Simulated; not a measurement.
Computed with an electronic-structure code, DFT PBE, scalar-relativistic, plane waves, PAW. All cells share a 420 eV cutoff and Γ-centred k meshes spaced at most about 0.3 Å⁻¹ (about 0.25 or finer for metals, 2π included). No spin polarisation.

These are static total energies at zero pressure.

Question: Which of these relaxed structures of Ge₃Te₂O is the lowest in energy?
A.

Space group R-3m:H (No. 166). a = 4.515 Å, b = 4.515 Å, c = 29.645 Å, α = 90.00°, β = 90.00°, γ = 120.00°
```json
{"atom": "Ge", "site": "3a", "symmetry": "-3m", "x": "0.0000", "y": "0.0000", "z": "0.0000"}
{"atom": "Ge", "site": "6c", "symmetry": "3m", "x": "0.3333", "y": "0.6667", "z": "0.1052"}
{"atom": "Te", "site": "6c", "symmetry": "3m", "x": "0.6667", "y": "0.3333", "z": "0.0553"}
{"atom": "O", "site": "3b", "symmetry": "-3m", "x": "0.3333", "y": "0.6667", "z": "0.1667"}
```

B.

Space group P4/nmm:1 (No. 129). a = 4.142 Å, b = 4.142 Å, c = 18.588 Å, α = 90.00°, β = 90.00°, γ = 90.00°
```json
{"atom": "Ge", "site": "2c", "symmetry": "4mm", "x": "0.0000", "y": "0.5000", "z": "0.6002"}
{"atom": "Ge", "site": "2c", "symmetry": "4mm", "x": "0.0000", "y": "0.5000", "z": "0.2699"}
{"atom": "Ge", "site": "2c", "symmetry": "4mm", "x": "0.0000", "y": "0.5000", "z": "0.9570"}
{"atom": "Te", "site": "2c", "symmetry": "4mm", "x": "0.0000", "y": "0.5000", "z": "0.4183"}
{"atom": "Te", "site": "2c", "symmetry": "4mm", "x": "0.0000", "y": "0.5000", "z": "0.7509"}
{"atom": "O", "site": "2a", "symmetry": "-4m2", "x": "0.5000", "y": "0.5000", "z": "0.0000"}
```

C.

Space group Imm2 (No. 44). a = 4.114 Å, b = 4.227 Å, c = 16.976 Å, α = 90.00°, β = 90.00°, γ = 90.00°
```csv
atom,site,symmetry,x,y,z
Ge,2a,mm2,0.0000,0.0000,0.3716
Ge,2b,mm2,0.5000,0.0000,0.2299
Ge,2a,mm2,0.5000,0.5000,0.0278
Te,2b,mm2,0.0000,0.5000,0.2526
Te,2a,mm2,0.0000,0.0000,0.0267
O,2b,mm2,0.5000,0.0000,0.3415
```

D.

Space group Cmmm (No. 65). a = 8.060 Å, b = 9.187 Å, c = 4.293 Å, α = 90.00°, β = 90.00°, γ = 90.00°
```tsv
atom	site	symmetry	x	y	z
Ge	4i	m2m	0.5000	0.1950	0.0000
Ge	2d	mmm	0.0000	0.0000	0.5000
Te	4f	..2/m	0.2500	0.2500	0.5000
O	2b	mmm	0.5000	0.0000	0.0000
```

Answer: B. The next of these, A, lies 45 meV/atom higher. Counting Ge or Te atoms around O (for each partner element, those within 1.25 times its shortest distance or 1.15 times the sum of covalent radii, where it is the nearest in units of that sum or under 1.3; the shortest distance is added where it exceeds 1.18 times the sum of covalent radii): B has O 4 from 2.2 Å; A has O 2; C has O 3; D has O 2. All come from invented guesses.

The k mesh leaves some 4 meV/atom of noise in the energy of each metallic cell. Weakly bound directions are ill-defined at this level, which has no dispersion term (P4/nmm, Imm2), and this can change margins and order among such cells. These runs have no spin–orbit coupling, which can matter for Te. Cells relaxed within their symmetry can be saddle points. Some candidate types were left out of the draw beforehand, so a known form may be missing.
